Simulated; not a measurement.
# ZrC (CsCl type): the cost of one run

Method: DFT PBE, with the methods named in each step.

2 further runs of the same task are left out: 2 that didn't finish.

## Step 1: The system as given

It takes space group Pm-3m (No. 221, cubic). The conventional cell has a = 2.922 Å, b = 2.922 Å, c = 2.922 Å, α = 90.00°, β = 90.00°, γ = 90.00°. Zr (site symmetry m-3m) is surrounded by 8 C at 2.53 Å. Around C (site symmetry m-3m) lie 8 Zr at 2.53 Å.

As a file:

```xyz
2
Lattice="2.9224 0.0000 0.0000 0.0000 2.9224 0.0000 0.0000 0.0000 2.9224" Properties=species:S:1:pos:R:3 pbc="T T T"
Zr    0.0000    0.0000    0.0000
C     1.4612    1.4612    1.4612
```

Whether this phase is the stable one at these pressures isn't tested.

Atoms are numbered in the order of the input: Zr1, C2.

## Step 2: The reference volume, LAPW

Input file input.yaml:

```yaml
crystal:
  lattice:
    - [2.922434575, 0.0, 0.0]
    - [0.0, 2.922434575, 0.0]
    - [0.0, 0.0, 2.922434575]
  atoms:
    - { symbol: Zr, position: [0.0, 0.0, 0.0] }
    - { symbol: C, position: [0.5, 0.5, 0.5] }
kpoints:
  mp_grid: { grid: [14, 14, 14] }
  band_path:
    path:
      - [0.0, 0.0, 0.0]
      - [0.0, 0.5, 0.0]
      - [0.5, 0.5, 0.0]
      - [0.0, 0.0, 0.0]
      - [0.5, 0.5, 0.5]
      - [0.0, 0.5, 0.0]
      - [0.5, 0.5, 0.5]
      - [0.5, 0.5, 0.0]
    npoints: 14
scf:
  occupations: { method: fermi_dirac, width: 0.1 }
hamiltonian:
  xc: pbe
  pseudopotentials: { kind: all_electron, lapw: { basis_error: 0.001 } }
output:
  forces: true
  stress: true
  eigenvalues: true
  populations: true
  dos: { projected: true, de: 0.2, e_range: [-14, 8] }
```

Command:

```
dft run input.yaml --threads 1 --pin off --max-ram 2048MiB --backend cpu --events-out ev --progress --plain --runs-dir out
```

Q: Estimate wall time and peak memory on 1 thread of Arm Neoverse V2, shared host.

About 20 s, with a peak of 0.38 GiB.
